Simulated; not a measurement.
The guess for MoH₄Cl was made by a generator: species swapped into a database cell of Te4MoW (P3m1, No. 156), with H on the Te sites, Cl on the Mo sites and Mo on the W sites. Its size is a rough estimate.

```cif
data_structure
_symmetry_space_group_name_H-M 'P3m1'
_symmetry_Int_Tables_number 156
_cell_length_a 2.5977
_cell_length_b 2.5977
_cell_length_c 17.7343
_cell_angle_alpha 90.000
_cell_angle_beta 90.000
_cell_angle_gamma 120.000
_cell_volume 103.64
loop_
_atom_site_label
_atom_site_type_symbol
_atom_site_symmetry_multiplicity
_atom_site_Wyckoff_symbol
_atom_site_fract_x
_atom_site_fract_y
_atom_site_fract_z
_atom_site_occupancy
H1 H 1 a 0.00000 0.00000 0.52465 1
H2 H 1 b 0.33333 0.66667 0.07703 1
H3 H 1 b 0.33333 0.66667 0.22460 1
H4 H 1 a 0.00000 0.00000 0.37745 1
Mo1 Mo 1 a 0.00000 0.00000 0.15079 1
Cl1 Cl 1 b 0.33333 0.66667 0.45108 1
```

These are results of an electronic-structure code, DFT PBE, scalar-relativistic, plane waves, PAW, not measurements. Cutoff 420 eV, Gaussian smearing, Γ-centred meshes. Cell and atoms relax first on a coarse mesh, the cell is then made exact in the group found at 0.06 to 0.08 Å, and last on a converged mesh; the steps can't lower the symmetry of their start. Collinear spin, starting moments Mo 1.0 μB; the moments died out early, so the last step has no spin.

A guess keeps its type if space group and coordination stay and the shape of the cell changes little (axis ratios within about 15 %, angles within 6°); the volume may change.

**Question.** Does it keep its structure type, or change into something else?

**Answer.** It doesn't keep its type. The symmetry stays P3m1 (No. 156). The volume per atom grows by 22.8 %, from 17.3 to 21.2 Å³. The shortest distance goes from 1.99 Å (H–Cl) to 1.66 Å (Mo–H). The ratio c/a of the conventional cell changes by a factor of 0.84. Counting neighbours within 15 % of an atom's shortest distance, the start has Cl 6, H 3, Mo 6 and the end Cl 3, H 3/4/7, Mo 1. In detail, at the end H on its first site is surrounded by 3 Cl at 1.70 Å; Mo is surrounded by 1 H at 1.66 Å and 6 H at 1.96–1.98 Å; Cl has 3 H at 1.70 Å; 3 more sites not described.

Space group P3m1 (No. 156). a = 2.953 Å, b = 2.953 Å, c = 16.849 Å, α = 90.00°, β = 90.00°, γ = 120.00°
```tsv
atom	site	symmetry	x	y	z
H	1a	3m.	0.0000	0.0000	0.4875
H	1b	3m.	0.3333	0.6667	0.1240
H	1b	3m.	0.3333	0.6667	0.2408
H	1a	3m.	0.0000	0.0000	0.2820
Mo	1a	3m.	0.0000	0.0000	0.1833
Cl	1b	3m.	0.3333	0.6667	0.4879
```

The zero of energy is the elements' standard structures at the same level (Cl₂, H₂ as molecules); no fitted shifts are applied.

**Question.** At what energy does it end?

**Answer.** +0.20 eV/atom. A positive value: parting into the elements would lower its energy.

The last run used a 12×12×2 mesh (in the run's order of axes) for its 6-atom cell and Gaussian smearing of 0.10 eV. No dispersion correction is applied, so the spacing and binding between layers, chains or molecules are poorly described. With hydrogen, zero-point motion can shift formation energies by some tens of meV/atom. A structure relaxed within its symmetry needn't be a true minimum. Another cell of the same search, in P1, lies 186 meV/atom lower, so this cell isn't the stable form at this level.

In counts of neighbours, a slash parts the counts of unlike sites.

Run times: 4 of the runs behind this (inputs of 6 atoms; 1 unconverged or failed) lasted 40 to 79 s of wall time each, on 1 to 4 threads of Arm Neoverse V1. Launch command of the longest: `dft run input.yaml --threads 1 --pin off --max-ram 2560MiB --backend cpu --events-out ev --progress --plain --runs-dir out`. The hosts were shared with other jobs. The program was a development build.
